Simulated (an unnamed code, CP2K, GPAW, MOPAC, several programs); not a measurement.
# In2SbAs (ordering on zincblende) from semi-empirical methods to plane-wave DFT

In2SbAs as one 4-atom ordering (P-4m2) on the zincblende lattice, relaxed with r2SCAN in the unnamed code, was computed with several methods. It is tetragonal, P-4m2 (No. 115); conventional cell a = 4.482 Å, c = 6.333 Å, 31.81 Å³ an atom. As is surrounded by 4 In at 2.68 Å; In is surrounded by 2 As at 2.68 Å and 2 Sb at 2.81 Å; Sb is surrounded by 4 In at 2.81 Å. The calculation is spin-unpolarised, and the structure need not be a phase that has been made.

```cif
data_structure
_symmetry_space_group_name_H-M 'P-4m2'
_symmetry_Int_Tables_number 115
_cell_length_a 4.4824
_cell_length_b 4.4824
_cell_length_c 6.3331
_cell_angle_alpha 90.000
_cell_angle_beta 90.000
_cell_angle_gamma 90.000
_cell_volume 127.25
loop_
_atom_site_label
_atom_site_type_symbol
_atom_site_symmetry_multiplicity
_atom_site_Wyckoff_symbol
_atom_site_fract_x
_atom_site_fract_y
_atom_site_fract_z
_atom_site_occupancy
As1 As 1 a 0.00000 0.00000 0.00000 1
In1 In 2 g 0.00000 0.50000 0.76687 1
Sb1 Sb 1 c 0.50000 0.50000 0.50000 1
```

Gaps and times are for a single point on this cell; volume and bulk modulus come from each method's own relaxation or energy curve at fixed shape, which is too stiff where a cell has free coordinates or axes. Times are rough, from shared hosts (Arm Neoverse N1), and each method has its own mesh and cell size. A double dagger marks a value from a curve with shape and coordinates held. PM6 (MOPAC), PM7 (MOPAC) treat a cluster of cells at its zone centre, which samples few k points: where these miss a band edge, the gap comes out too large for that reason alone. Gaps from k meshes are read at a limited set of points (mesh, symmetry points, PBE's band edges), so each method's own least gap may be somewhat smaller. xTB and the PM methods were fitted mostly to molecules, and can miss a solid's gap by electronvolts. Minimal bases can be far off for gaps. d marks a direct gap, i an indirect one (no mark: not told apart), a dash a value that wasn't computed or didn't pass its checks.

```json
{"method": "light PBE (260 eV and a coarse mesh)", "kind": "light plane-wave", "gap (eV)": "0", "own volume (Å³/atom)": "–", "bulk modulus (GPa)": "–", "atoms computed": "4", "processor time": "3.8 s"}
{"method": "PM6 (MOPAC)", "kind": "semi-empirical", "gap (eV)": "5.02", "own volume (Å³/atom)": "–", "bulk modulus (GPa)": "–", "atoms computed": "32", "processor time": "–"}
{"method": "PM7 (MOPAC)", "kind": "semi-empirical", "gap (eV)": "5.26", "own volume (Å³/atom)": "–", "bulk modulus (GPa)": "–", "atoms computed": "32", "processor time": "–"}
{"method": "PBE/SZV (CP2K)", "kind": "small basis", "gap (eV)": "0", "own volume (Å³/atom)": "34.02‡", "bulk modulus (GPa)": "44‡", "atoms computed": "4", "processor time": "–"}
{"method": "PBE/single zeta (GPAW)", "kind": "small basis", "gap (eV)": "0", "own volume (Å³/atom)": "–", "bulk modulus (GPa)": "–", "atoms computed": "4", "processor time": "–"}
{"method": "PBE", "kind": "semilocal", "gap (eV)": "0", "own volume (Å³/atom)": "33.00", "bulk modulus (GPa)": "42‡", "atoms computed": "4", "processor time": "27 s"}
{"method": "PBE/DZVP (CP2K)", "kind": "small basis", "gap (eV)": "0", "own volume (Å³/atom)": "33.33‡", "bulk modulus (GPa)": "42‡", "atoms computed": "4", "processor time": "–"}
{"method": "r2SCAN", "kind": "semilocal", "gap (eV)": "0", "own volume (Å³/atom)": "31.81", "bulk modulus (GPa)": "49‡", "atoms computed": "4", "processor time": "69 s"}
```

Volumes against r2SCAN's: PBE +3.7 %.

Runs without a result: GFN1-xTB (tblite) (single point), GFN2-xTB (tblite) (single point).

With PBE and r2SCAN the bands overlap or touch, or nearly. Semilocal functionals can close a real gap, so this doesn't show a metal; small gaps of other methods may in turn close between the points read or with spin-orbit coupling, and the solid may be a semimetal.

Spin-orbit coupling is left out, which matters wherever the heavy atoms make up the band edges.
